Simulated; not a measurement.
# Calculated ¹⁷O NMR of the central transition for Cs2TiI6O18

Cell: a measured structure from the Crystallography Open Database (COD), ions relaxed with PBE at fixed cell.

```cif
data_Cs2TiI6O18
_symmetry_space_group_name_H-M 'R-3:H'
_symmetry_Int_Tables_number 148
_cell_length_a 11.6726
_cell_length_b 11.6726
_cell_length_c 11.6399
_cell_angle_alpha 90.000
_cell_angle_beta 90.000
_cell_angle_gamma 120.000
loop_
_atom_site_label
_atom_site_type_symbol
_atom_site_symmetry_multiplicity
_atom_site_Wyckoff_symbol
_atom_site_fract_x
_atom_site_fract_y
_atom_site_fract_z
Cs Cs 6 c 0.0000 0.0000 0.1643
Ti Ti 3 b 0.0000 0.0000 0.5000
I I 18 f 0.3106 0.0477 0.3916
O10 O 18 f 0.1491 0.0471 0.3964
O16 O 18 f 0.3695 0.1288 0.5315
O22 O 18 f 0.3916 0.1897 0.2960
```

One atom of each set is listed; the run and its k-mesh use a cell of 27 atoms with edges of 7.78, 7.78, 7.78 Å.

Computed with an electronic-structure code: DFT, r2SCAN, plane waves and PAW, scalar-relativistic, 500 eV cutoff, Γ-centred 3×3×3 k-points, Fermi–Dirac smearing 0.02 eV.

¹⁷O has I = 5/2 and Q = -25.58 mb (Pyykkö 2018); at 7.05 T its Larmor frequency is ν₀ = 40.7 MHz. Only the quadrupole interaction is simulated: positions count from each site's isotropic chemical shift, and J coupling is left out, as are shift anisotropy and dipolar coupling, which fast spinning averages.

Problem. What does the ¹⁷O spectrum (fast magic-angle spinning) show for each site?

Solution. 

```csv
site,first shell,C_Q (MHz),η,P_Q (MHz),δ_QIS (ppm),breadth (kHz)
O10,"1 I at 1.88 Å, 1 Ti at 1.96 Å, angle 140°; also 1 Cs at 3.11 Å",-8.25,0.10,8.27,-247,22.3
O16,"1 I at 1.84 Å; also 2 I at 2.69–3.08 Å, 1 Cs at 3.10 Å",-8.90,0.09,8.92,-288,25.8
O22,"1 I at 1.82 Å; also 1 I at 2.57 Å, 1 Cs at 3.15 Å",-10.0,0.08,10.0,-363,32.5
```

δ_QIS = −(ν_Q²/30ν₀²)[I(I+1) − 3/4](1 + η²/3) × 10⁶ ppm with ν_Q = 3|C_Q|/[2I(2I−1)]; it falls as 1/B₀² in ppm, and the breadth as 1/B₀ in kHz.

The broadest static pattern spans 83 kHz. The table holds for spinning faster than that; slower spinning leaves sidebands.

At O16 and O22 V_zz points along its bond to I (within 5°) in each case.

The largest force is 0.9 eV/Å, so the atoms aren't at the calculated equilibrium and relaxing them would move these values. Without spin–orbit coupling the gradients at and beside I can be off by some per cent, at some sites by more.

Cost: the run behind this (27 atoms in its input) took 46 s of wall time on 2 threads of Arm Neoverse V2, with a peak memory of 2.2 GiB. Command: `dft run input.yaml --threads 2 --pin off --max-ram 5120MiB --backend cpu --events-out ev --progress --plain --runs-dir out`. The host was shared with other jobs. The program was a development build.
